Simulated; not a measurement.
This input for YB2 (AlB2-type structure) was spoiled on purpose:

```yaml
crystal:
  lattice:
    - [2.63640875, 0.0, 0.0]
    - [-1.31820437, 2.28319695, 0.0]
    - [0.0, 0.0, 3.08665858]
  atoms:
    - { symbol: "Y", position: [0.0, 0.0, 0.0] }
    - { symbol: B, position: [0.3333333333333, 0.6666666666667, 0.5] }
    - { symbol: B, position: [0.6666666666667, 0.3333333333333, 0.5] }
basis:
  ecutwfc: 420
  ecutrho_ratio: 4
kpoints:
  mp_grid: { grid: [12, 12, 10] }
hamiltonian:
  xc: pbe
scf:
  occupations: { method: gaussian, width: 0.05 }
  max_iter: 75
output:
  forces: true
  stress: true
```

Launched as:
```sh
dft run input.yaml --threads 2 --pin off --max-ram 2662MiB --backend cpu --events-out ev --progress --plain --runs-dir out
```

What the program printed:

```
SCF iter   1: F=—  HF=-4151.081219 eV  |F-HF|=—  |Δ(HF+E_count)|=         —  Δρ=3.58e-2  dr2=3.31e-1  ethr=1.77e-3  ⟨swp⟩=5.6  Hψ=8920  notcnv=0
SCF iter   2: F=—  HF=-4151.042195 eV  |F-HF|=—  |Δ(HF+E_count)|=   3.90e-2  Δρ=2.66e-2  dr2=2.06e-1  ethr=1.77e-3  ⟨swp⟩=1.0  Hψ=2394  notcnv=0
SCF iter   3: F=—  HF=-4150.978088 eV  |F-HF|=—  |Δ(HF+E_count)|=   6.41e-2  Δρ=7.10e-3  dr2=1.47e-2  ethr=1.21e-3  ⟨swp⟩=2.4  Hψ=2344  notcnv=0  defer=5
SCF iter   4: F=—  HF=-4150.973053 eV  |F-HF|=—  |Δ(HF+E_count)|=   5.04e-3  Δρ=7.52e-4  dr2=7.54e-5  ethr=8.64e-5  ⟨swp⟩=2.2  Hψ=2802  notcnv=0  defer=48
SCF iter   5: F=—  HF=-4150.973049 eV  |F-HF|=—  |Δ(HF+E_count)|=   4.15e-6  Δρ=8.56e-5  dr2=8.41e-7  ethr=4.44e-7  ⟨swp⟩=2.3  Hψ=2276  notcnv=0  defer=49
SCF iter   6: F=-4150.973049 eV  HF=-4150.973049 eV  |F-HF|=4.78e-9  |Δ(HF+E_count)|=   1.37e-7  Δρ=1.14e-5  dr2=1.38e-8  ethr=5.88e-10  ⟨swp⟩=4.2  Hψ=4784  notcnv=0
```

```
SCF 1 converged in 6 iterations: F = -4150.973049 eV  dr2 = 1.38e-8
SCF converged after 6 iterations
Free energy (F): -4150.973049 eV
E sigma→0 (E₀):  -4150.972623 eV
Entropy (-TS):   -0.000852 eV (-0.284 meV/atom)
Fermi energy:    24.576796 eV
--- Forces (eV/Å), atoms counted from 1 ---
  atom   1  Y      0.00000000     0.00000000     0.00000000
  atom   2  B      0.00000000     0.00000000     0.00000000
  atom   3  B      0.00000000     0.00000000     0.00000000
--- Stress (GPa, compression-positive) ---
      323.731699       0.000000       0.000000
        0.000000     323.731699       0.000000
        0.000000       0.000000     352.424299
  P = ⅓ Tr σ = 333.2959 GPa (3332.959 kbar)
```

Question: What is wrong with it?

Answer: A lattice far too small. Against the sound input: crystal.lattice: [[2.63640875, 0.0, 0.0], [-1.31820437, 2.28319695, 0.0], [0.0, 0.0, 3.08665858]] (the cap on iterations is only a precaution).

The run converged all the same; its pressure of 333 GPa shows the fault against the sound run's. Its energy lies 3754 meV/atom from the sound one. Cost: 1.2 s on 2 threads of Arm Neoverse V1, on a shared host, peak memory 0.29 GiB. The run before the change (PBE, 420 eV, 12×12×10 mesh) gave:

| run | P (GPa) | gap on the mesh (eV) | cell moment (μB) | largest force component (eV/Å) |
| --- | --- | --- | --- | --- |
| sound | 0.0 | metal | – | 0.000 |
| spoiled | 333.3 | metal | – | 0.000 |

The start was a prototype's sites filled with these elements; the Crystallography Open Database holds the compound in this structure.

Of that run: The cell is a metal with an odd number of electrons, and spin polarisation wasn't tried.
